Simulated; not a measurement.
How far is this CoSi₆Ru₅ from the hull?

Level of theory: DFT PBE, scalar-relativistic, plane waves, PAW. Settings: cutoff 420 eV, Γ-centred meshes spaced at most about 0.3 Å⁻¹, and about 0.25 Å⁻¹ or finer for metals (2π included), Gaussian smearing. No spin polarisation.

Formation energies are uncorrected and refer to the elements' standard structures at the same level.

Temperature and zero-point effects are left out.

The competitors are the elements and 13 reference phases of this chemical system (from databases or known types, among them Co2Si, Co3Ru, Co3Si, Co4Ru, CoRu, CoSi, CoSi2, CoSi3), relaxed at the same level; other known phases may be missing.

The candidate was reached from: Ru/Co ordered on a cell of SiRu.

```
CELL_PARAMETERS angstrom
2.92694 0.00000 0.00000
0.00000 2.92694 0.00000
0.00000 0.00000 17.30666
ATOMIC_POSITIONS crystal
Co 0.00000 0.00000 0.50000
Si 0.50000 0.50000 0.74526
Si 0.50000 0.50000 0.91500
Si 0.50000 0.50000 0.08500
Si 0.50000 0.50000 0.25474
Si 0.50000 0.50000 0.42489
Si 0.50000 0.50000 0.57511
Ru 0.00000 0.00000 0.65982
Ru 0.00000 0.00000 0.83007
Ru 0.00000 0.00000 0.00000
Ru 0.00000 0.00000 0.16993
Ru 0.00000 0.00000 0.34018
```

Q: Is it stable, and against what?

A: Not stable. Its formation energy is -0.580 eV/atom. The lowest competing mixture at this composition is this:

```tsv
phase	space group	source	share of atoms	ΔE_f (eV/atom)
CoSi	P2_13 (No. 198)	Materials Project	0.1667	-0.606
SiRu	P2_13 (No. 198)	Materials Project	0.8333	-0.633
```

The mixture lies at -0.628 eV/atom, and the candidate lies 48 meV/atom above it (49 meV/atom from unrounded values). The candidate matches no cell in the subsets of the Crystallography Open Database and the Materials Project at hand. That margin is within the range where metastable phases are often made. Checks: no imaginary mode at Γ (other wave vectors untested).
